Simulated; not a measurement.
Method: DFT PBE, scalar-relativistic, plane waves, PAW. Cutoff 420 eV, Γ-centred meshes of about 0.25 Å⁻¹ or finer for metals and 0.3 Å⁻¹ for insulators (2π included), Gaussian smearing. No spin polarisation.

These relaxed cells of Be3Te2S all derive from the zinc-blende structure, more or less distorted, and differ in how Te and S are arranged on its sites.

Cell 1.

```
Be Te S
1.0
    -1.91658    1.91658    8.07723
     1.91658   -1.91658    8.07723
     1.91658    1.91658   -8.07723
Be Te S
3 2 1
Direct
  0.56866 0.06867 0.50000
  0.93134 0.43134 0.50000
  0.25000 0.75000 0.50000
  0.65994 0.65994 0.00000
  0.34006 0.34006 0.00000
  0.00000 0.00000 0.00000
```

Cell 2.

```
Be Te S
1.0
     3.83834    0.00000    0.00000
    -1.91917    3.32410    0.00000
     0.00000    0.00000    9.36974
Be Te S
3 2 1
Direct
  0.66667 0.33333 0.93909
  0.00000 0.00000 0.22570
  0.33333 0.66667 0.58295
  0.66667 0.33333 0.67729
  0.33333 0.66667 0.32324
  0.00000 0.00000 0.00174
```

Cell 3.

```
Be Te S
1.0
     3.30649   -5.72762    0.00000
     3.30649    5.72762    0.00000
    -2.17752    0.00000    6.23073
Be Te S
6 4 2
Direct
  0.34357 0.88332 0.38668
  0.88332 0.34357 0.88668
  0.03571 0.17173 0.35204
  0.57607 0.74195 0.88793
  0.17173 0.03571 0.85204
  0.74195 0.57607 0.38793
  0.75343 0.24529 0.49965
  0.24529 0.75343 0.99965
  0.41437 0.58553 0.49943
  0.58553 0.41437 0.99943
  0.92219 0.07683 0.99927
  0.07683 0.92219 0.49927
```

Task: Which ordering is lowest in energy, and how far above it lie the others?

Result: Cell 3 (Cc) is lowest; cell 1 (I-4m2) lies 27 meV/atom higher and cell 2 (P3m1) lies 42 meV/atom higher. Cell 3, 19.7 Å³/atom, gap 2.02 eV on its mesh: Be on its first site is surrounded by 1 S at 2.13 Å and 3 Te at 2.42–2.44 Å; Be on its second site has 2 S at 2.15–2.20 Å and 2 Te at 2.45–2.48 Å; Te on its first site has 4 Be at 2.42–2.45 Å; S has 4 Be at 2.13–2.20 Å; 2 more sites not described. Cell 1, 19.8 Å³/atom, gap 1.90 eV on its mesh: Be on a site of symmetry 2mm has 2 S at 2.21 Å and 2 Te at 2.42 Å; around Be on a site of symmetry -4m2 lie 4 Te at 2.41 Å; Te is surrounded by 4 Be at 2.41–2.42 Å; around S lie 4 Be at 2.21 Å. Cell 2, 19.9 Å³/atom, gap 1.63 eV on its mesh: Be on its first site has 3 S at 2.29 Å and 1 Te at 2.45 Å; Be on its second site is surrounded by 1 S at 2.10 Å and 3 Te at 2.40 Å; around Te on its first site lie 4 Be at 2.39–2.45 Å; S is surrounded by 1 Be at 2.10 Å and 3 Be at 2.29 Å; 2 more sites not described.

Spin–orbit coupling, which can matter for Te, is left out. Kohn–Sham gaps at this level usually fall short of measured ones. The missing spin–orbit coupling can work the other way here. With atoms moved at random, cell 3 came back. Cell 1 and cell 2 had no clear such test and can be saddle points. Other orderings may lie lower. Some structure types and database cells were kept out of the candidates from the start, so a known form may be missing.

Cost: 4 of the runs behind this (PBE cell relaxation; inputs of 6 to 12 atoms) took 93 s to 7.6 min of wall time each, on one thread of AMD EPYC 7R43 (Zen 3). Launch command: `dft run input.yaml --threads 1 --pin off --max-ram 2560MiB --backend cpu --events-out ev --progress --plain --runs-dir out`. The hosts were shared, and the program was a development build.
